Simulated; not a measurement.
The calculation used DFT PBE, scalar-relativistic, plane waves, PAW. Cutoff 420 eV, Γ-centred meshes of about 0.25 Å⁻¹ or finer for metals and 0.3 Å⁻¹ for insulators (2π included), Gaussian smearing. Collinear spin where magnetic atoms keep a moment.

Relaxed structures of Cs2MnS2, with energies over the first row. Coordination counts S atoms around Cs and Mn (those within 1.25 times the shortest such distance or 1.15 times the sum of covalent radii).

```
#    form               sites  V (Å³/atom)  coordination  ΔE (meV/atom)                             moments
1  I4/mmm  Cs 4d; Mn 2a; S 4e         60.0    Cs 4, Mn 2              0  ferromagnetic moments up to 3.8 μB
2   P-3m1  Cs 2d; Mn 1b; S 2c         57.9    Cs 3, Mn 2             73  ferromagnetic moments up to 3.8 μB
3   P-6m2  Cs 2h; Mn 1f; S 2i         74.1    Cs 3, Mn 2             77  ferromagnetic moments up to 3.8 μB
```

A further structure, relaxed alike (ferromagnetic moments up to 3.7 μB):

```
Cs Mn S
1.0
     5.68308    0.00000    0.00000
    -2.84154    4.92169    0.00000
     0.00000    0.00000    8.65299
Cs Mn S
2 1 2
Direct
  0.33333 0.66667 0.50000
  0.33333 0.66667 0.00000
  0.66667 0.33333 0.00000
  0.66667 0.33333 0.74807
  0.66667 0.33333 0.25193
```

**Question.** Where does it fall in the ranking, and at what energy?

**Answer.** It is the highest, 176 meV/atom above row 1, with space group P-6m2 (No. 187) and 48.4 Å³/atom. Counting S atoms around Cs and Mn, this cell has Cs 6, Mn 2 and row 1 has Cs 4, Mn 2. Cs on its first site has 6 S at 3.92 Å and 2 Cs at 4.33 Å; Cs on its second site is surrounded by 3 Mn at 3.28 Å, 6 S at 3.94 Å and 2 Cs at 4.33 Å; Mn is surrounded by 2 S at 2.18 Å and 3 Cs at 3.28 Å; around S lie 1 Mn at 2.18 Å and 6 Cs at 3.92–3.94 Å.

Weakly bound directions are ill-defined at this level, which has no dispersion term (P-6m2 at 74.1 Å³/atom), and this can change margins and order among such cells. No Hubbard U is applied to the 3d shell of Mn. The magnetic state reached may not be the lowest. With atoms moved at random, row 1 came back. Row 2, row 3 and the further cell had no clear such test and can be saddle points. The part of the Crystallography Open Database at hand lists Cs2MnS2 in space group No. 72, which no cell shown has. Some types were kept out of the candidates beforehand, so the set may lack a known form.

Wall-clock times, where recorded: PBE cell relaxation (4 runs, 5 atoms), 92 s to 2.9 min each on one thread; PBE phonon run, 12 min on 3 threads. They ran on Arm Neoverse V1. Launch command of the longest: `dft run input.yaml --threads 3 --pin off --max-ram 7680MiB --backend cpu --events-out ev --progress --plain --runs-dir out`. The times give a sense of scale, and aren't a controlled comparison. The hosts were shared, and the program was a development build.
